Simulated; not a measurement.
CaI₂ (CdI2 type), relaxed with r2SCAN+rVV10. The symmetry is P-3m1 (No. 164, trigonal); a = 4.468 Å, c = 6.973 Å in the conventional setting, 40.19 Å³ an atom. Ca is surrounded by 6 I at 3.13 Å; I is surrounded by 3 Ca at 3.13 Å.

The axes x, y and z are those of this cell:
```
Ca I
1.0
     4.46800    0.00000    0.00000
    -2.23400    3.86940    0.00000
     0.00000    0.00000    6.97318
Ca I
1 2
Direct
  0.00000 0.00000 0.00000
  0.33333 0.66667 0.25409
  0.66667 0.33333 0.74591
```

Unstrained: PBE gives an indirect gap of 3.474 eV, from Γ to M; the least direct gap is 4.195 eV at Γ. r2SCAN gives an indirect gap of 3.943 eV, from Γ to M; the least direct gap is 4.714 eV at k = (0, 1/3, 1/4). The HSE06 gap is indirect, 4.553 eV (Γ to M), below the direct gap of 5.207 eV at Γ. Meshes: PBE 6×6×4, r2SCAN 6×6×4, HSE06 6×6×4. Strains are changes of length per length. After each strain the atoms were relaxed again with r2SCAN+rVV10 in this cell and within any symmetry left, so distortions that break it or need a larger cell weren't tested; points keep the names that they have in the unstrained zone. The values are computed, spin-unpolarised, and not measurements.

Question: Estimate what isotropic +0.97 % on every length does to the gap.

Answer: PBE: the gap goes from 3.474 to 3.541 eV (+0.067 eV); with r2SCAN the top three valence levels at Γ, grouped 1+2 from the top over 237 meV, become 1+2 over 244 meV. r2SCAN: the gap goes from 3.943 to 4.014 eV (+0.071 eV). HSE06: the gap goes from 4.553 to 4.632 eV (+0.078 eV).

Question: Estimate what epitaxial -4.84 % in the xy plane, free normal strain +3.42 % does to the gap.

Answer: PBE: the gap goes from 3.474 to 3.317 eV (-0.157 eV); with r2SCAN the top three valence levels at Γ, grouped 1+2 from the top over 237 meV, become 2+1 over 197 meV. r2SCAN: the gap goes from 3.943 to 3.785 eV (-0.158 eV). HSE06: the gap goes from 4.553 to 4.388 eV (-0.166 eV).

Spin-orbit coupling is left out, which matters wherever the heavy atoms make up the band edges.

Coordinates of k points refer to the reciprocal vectors of the primitive cell of the runs.

The meshes of the hybrids are coarse, so their gaps aren't converged to the digits shown.

The splittings at Γ are without spin-orbit coupling, which is tenths of an eV in such compounds, regroups them and changes the shifts of the gap.

Wall time of the runs with 3 atoms in the input: PBE single point (3 runs), 1.6 to 2 s each; r2SCAN single point (3 runs), 3.6 to 4.3 s each; HSE06 single point (3 runs), 86 s to 1.7 min each. They ran on 4 threads of Arm Neoverse V2 (where recorded). This isn't a like-for-like benchmark. Some hosts were shared with other jobs. The program was a development build.
